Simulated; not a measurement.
All numbers below come from an electronic-structure code, DFT PBE, scalar-relativistic, plane waves, PAW. Cutoff 420 eV, Γ-centred meshes of about 0.25 Å⁻¹ or finer for metals and 0.3 Å⁻¹ for insulators (2π included), Gaussian smearing. No spin polarisation.

All energies are static (0 K, no zero-point motion).

Two forms of B5C2 were relaxed alike.

1. Space group C2/m (No. 12), monoclinic, a = 8.198 Å, b = 5.520 Å, c = 4.755 Å, β = 116.1°. Around B on a site of symmetry 1 lie 2 C at 1.60–1.69 Å and 4 B at 1.74–1.84 Å; around B on a second site of symmetry 1 lie 5 B at 1.64–1.78 Å and 1 C at 1.81 Å; around B on a site of symmetry m lie 1 C at 1.62 Å, 2 B at 1.70 Å, 1 C at 1.76 Å and 2 B at 1.84 Å; C on its first site has 3 B at 1.60–1.62 Å and 1 C at 1.78 Å; around C on its second site lie 1 C at 1.53 Å and 5 B at 1.69–1.81 Å.

2. Space group C2/m (No. 12), monoclinic, a = 8.340 Å, b = 2.809 Å, c = 7.975 Å, β = 120.7°. B on a site of symmetry m is surrounded by 1 C at 1.57 Å and 3 B at 1.63–1.67 Å; B on a site of symmetry 2/m has 4 B at 1.63 Å; B on a second site of symmetry m is surrounded by 2 C at 1.55 Å, 1 C at 1.68 Å and 2 B at 1.87 Å; C is surrounded by 3 B at 1.55–1.57 Å and 1 B at 1.68 Å.

Problem. Which form is favoured at zero pressure, and by what margin per atom?

Solution. Cell 1 is lower, by 0.44 eV/atom. Cell 1 has space group C2/m (No. 12), 6.9 Å³/atom and a gap of 2.53 eV on its mesh; cell 2 has space group C2/m (No. 12), 11.5 Å³/atom and no gap. Counting B atoms around C (those within 1.25 times the shortest such distance or 1.15 times the sum of covalent radii; a slash parts the counts of unlike sites), cell 1 has C 3/5 and cell 2 has C 4. Cell 1 holds B–B nets (shortest 1.64 Å) and C–C pairs (shortest 1.53 Å); cell 2 holds B–B chains (shortest 1.63 Å). Even the lower one lies +0.03 eV/atom against the reference forms of the elements (uncorrected), so neither is stable at this level. Both come from trial cells of a structure search.

Weakly bound directions are ill-defined at this level, which has no dispersion term (C2/m at 11.5 Å³/atom), and this can change margins and order among such cells. Kohn–Sham gaps at this level usually fall short of measured ones. In C2/m at 11.5 Å³/atom an odd number of electrons in the primitive cell allows no gap without spin; a larger cell or a magnetic state could open one. Trial moments fell under 0.15 μB along the way in C2/m; another start might hold them. With atoms moved at random, cell 1 came back. Cell 2 had no clear such test and can be a saddle point.

Wall time of the runs, where recorded: PBE single point (2 runs, 7 atoms), 9.6 to 9.7 s each on one thread; PBE cell relaxation (2 runs, 7 to 14 atoms), 26 s to 4.1 min each on one thread; PBE phonon run, 12 min on 3 threads. They ran on Intel Xeon 6975P-C (Granite Rapids). Launch command of the longest: `dft run input.yaml --threads 3 --pin off --max-ram 7680MiB --backend cpu --events-out ev --progress --plain --runs-dir out`. This isn't a like-for-like benchmark. The hosts were shared, so the times are rough. The program was a development build.
